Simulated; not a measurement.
# GdSe in the antiNiAs structure

The computed numbers are results of PBE+U (U_eff = 6 eV on Gd 4f), scalar-relativistic (collinear spin) in a plane-wave PAW code at 420 eV, Γ-centred 8×8×4 mesh, 0.05 eV Gaussian smearing. The datasets are the program's generated set soft_2.

```xyz
4
Lattice="3.9884 0.0000 0.0000 -1.9942 3.4541 0.0000 0.0000 0.0000 7.3285" Properties=species:S:1:pos:R:3 pbc="T T T"
Gd    0.0000    2.3027    1.8321
Gd    1.9942    1.1514    5.4964
Se    0.0000    0.0000    0.0000
Se    0.0000    0.0000    3.6643
```

This is a trial structure; measured cells of the compound in the Crystallography Open Database are in space group Fm-3m (rock salt).

Magnetic state: antiferromagnetic, site spin moments Gd -7.24, 7.24 μB.

At this volume the pressure is -0.08 GPa.

The cell has space group P6_3/mmc (read at 0.01 Å). In it the stress is -0.03, -0.03, -0.16, 0.00, 0.00, 0.00 GPa, so the shape isn't fully relaxed, and the largest force component 0.000 eV/Å. Each change below starts from this cell, without further relaxation. Stress is in GPa, positive in compression, in the order xx, yy, zz, yz, xz, xy; energies are counted from the cell above and are free energies with the smearing's entropy, which match forces and stress in a metal.

**Question.** One atom was moved along a Cartesian axis, and these forces appeared. Which atom, and about how far?
| atom | Fx (eV/Å) | Fy | Fz |
| --- | --- | --- | --- |
| Gd1 | -0.622 | -0.049 | 0.000 |
| Gd2 | -0.046 | -0.002 | 0.000 |
| Se3 | 0.334 | 0.026 | -0.052 |
| Se4 | 0.334 | 0.026 | 0.052 |

**Answer.** Atom 1 (Gd) is moved by 0.12 Å along x; the energy changes by 37.3 meV per cell.

No spin–orbit coupling, a notable omission for heavy elements. The run wasn't fully tested for a lower electronic state. Site moments are of spin, integrated over atomic spheres.

Timing: of two timed runs behind this (inputs of 4 atoms), the shorter needed 74 s of wall time and the longer 2 min, on 2 threads of Arm Neoverse V2. Of these: PBE+U single point, 74 s. Launch command: `dft run input.yaml --threads 2 --pin off --max-ram 2662MiB --backend cpu --events-out ev --progress --plain --runs-dir out`. The hosts were shared with other jobs. The program was a development build.
